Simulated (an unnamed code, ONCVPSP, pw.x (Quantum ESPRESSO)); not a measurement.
# From atom to crystal: ONCV potential for Al (Z = 13)

ONCVPSP 4.0.1.1 (patched build) input, shortened (lines: element, Z, core and valence counts, functional; n l f; lmax; l rc ep ncon nbas qcut; lloc lpopt rc5 dvloc0; l nproj debl; icmod fcfact rcfact), LDA (Perdew-Wang 92), scalar-relativistic:

```
  Al 13.00    3    2  -001012      upf
    1    0    2.00
    2    0    2.00
    2    1    6.00
    3    0    2.00
    3    1    1.00
    2
    0    1.75    0.00    4    8    4.40
    1    2.50    0.00    4    7    3.30
    2    2.50    0.36    4    9    3.40
    0    5    1.75    0.00
    0    0    0.40
    1    2    2.90
    2    3    1.30
    2    0.70    1.00
```

Atomic tests: cutoffs needed: 6.1 Ha and 7.9 Ha (the cutoffs (Ha) at which the residual kinetic energy of the hardest occupied pseudo-wave falls to 1 and 0.1 mHa per electron) The cutoffs count occupied waves only; projector 3 of the d channel, the hardest unoccupied one, needs 26 Ha at the loose tolerance.; ghost test: no bound ghost flagged; no localised positive-energy state flagged; largest excitation error: +21 meV (all-electron minus pseudo) for 3s1 3p0, out of 4 test configurations.

Crystal test: bcc Al in pw.x 7.5, no spin, 14³ k-points, Fermi–Dirac smearing 0.01 Ry, cutoffs 50/200 Ry. The reference is all-electron LAPW (unnamed code) with the same functional, mesh and smearing; V0 and B0 come from Birch–Murnaghan fits to the pressures at five volumes. Errors are pseudo minus all-electron; Δ is the rms difference of the E(V) curves that follow from these fits, minima aligned, over ±6 % about the mean V0. Mesh and smearing are coarse, so the numbers serve the comparison and aren't converged zero-temperature values; the lattice is a test structure that the element need not adopt.

| V (Å³/atom) | P all-electron (GPa) | P pseudo (GPa) |
| --- | --- | --- |
| 15.411 | 4.35 | 3.75 |
| 15.816 | 2.08 | 1.56 |
| 16.222 | 0.10 | -0.36 |
| 16.628 | -1.63 | -2.03 |
| 17.033 | -3.14 | -3.50 |

All-electron: a0 = 3.191 Å (V0 = 16.24 Å³/atom), B0 = 73.6 GPa.

Pseudopotential: mean pressure error (GPa): -0.47; a0 (Å): 3.184; a0 error (%): -0.21; B0 error (%): -0.6; Δ (meV/atom): 1.7.

Task: At the middle volume, how do free energy and pressure move when the wave cutoff is lowered (ecutrho kept at four times it)?

Result:

```json
{"cutoff (Ry)": "22", "shift of F (meV/atom)": "+3.9", "shift of P (GPa)": "+0.07"}
{"cutoff (Ry)": "30", "shift of F (meV/atom)": "+3.1", "shift of P (GPa)": "+0.06"}
{"cutoff (Ry)": "40", "shift of F (meV/atom)": "+0.5", "shift of P (GPa)": "-0.01"}
```

The run at the middle volume (104 k-points, 6 iterations) took about 10 s on one core of a shared host (Neoverse-N1, 64 threads, 124 GiB, load 58).
